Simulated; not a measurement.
Trial structure of CsBi, not yet relaxed:

Space group Pm-3m (No. 221). a = 4.071 Å, b = 4.071 Å, c = 4.071 Å, α = 90.00°, β = 90.00°, γ = 90.00°
```tsv
atom	site	symmetry	x	y	z
Cs	1a	m-3m	0.0000	0.0000	0.0000
Bi	1b	m-3m	0.5000	0.5000	0.5000
```

The calculation used an electronic-structure code, DFT PBE, scalar-relativistic, plane waves, PAW. Plane waves to 420 eV, a k mesh through Γ of 4×4×4 on the computed 2-atom cell and Gaussian smearing (0.10 eV); no spin polarisation.

The zero of energy is the elements' standard structures at the same level; no fitted shifts are applied.

Question: How far from equilibrium is it?

Answer: The pressure is 10.2 GPa (it wants to expand), the largest force is 0.00 eV/Å (symmetry fixes the atoms), and the energy is +0.32 eV/atom against the elements. The shortest distance is 3.53 Å.

Question: How much does it gain on relaxing, and where does it end?

Answer: Relaxing gains about 0.28 eV/atom (the start's value is from the coarse mesh, so the gain is rough) in 11 ionic steps and ends at +0.04 eV/atom on the finer mesh. The symmetry stays Pm-3m (No. 221). The end has the caesium chloride type. The volume per atom grows by 41.6 %, from 33.7 to 47.8 Å³. The shortest distance goes from 3.53 Å (Cs–Bi) to 3.96 Å (Cs–Bi). Conventional cell: a = 4.571 Å. Cs has 8 Bi at 3.96 Å and 6 Cs at 4.57 Å; Bi has 8 Cs at 3.96 Å and 6 Bi at 4.57 Å.

The last run used a 12×12×12 mesh for its 2-atom cell and Gaussian smearing of 0.10 eV. For metals, differences of a few meV/atom aren't resolved. These runs have no spin–orbit coupling, which can matter for Bi. The cell is a metal run without spin; a magnetic state may lie lower. The relaxation can't lower the symmetry of the start. Symmetry constrained the relaxation, so the result can be a saddle point.

Wall times with 2 atoms in the input, where recorded: PBE single point, 1.1 s; PBE cell relaxation (2 runs), 7.9 to 30 s each. They ran on one thread of Arm Neoverse V1. Launch command: `dft run input.yaml --threads 1 --pin off --max-ram 2048MiB --backend cpu --events-out ev --progress --plain --runs-dir out`. The times give a sense of scale, and aren't a controlled comparison. The hosts were shared, and the program was a development build.
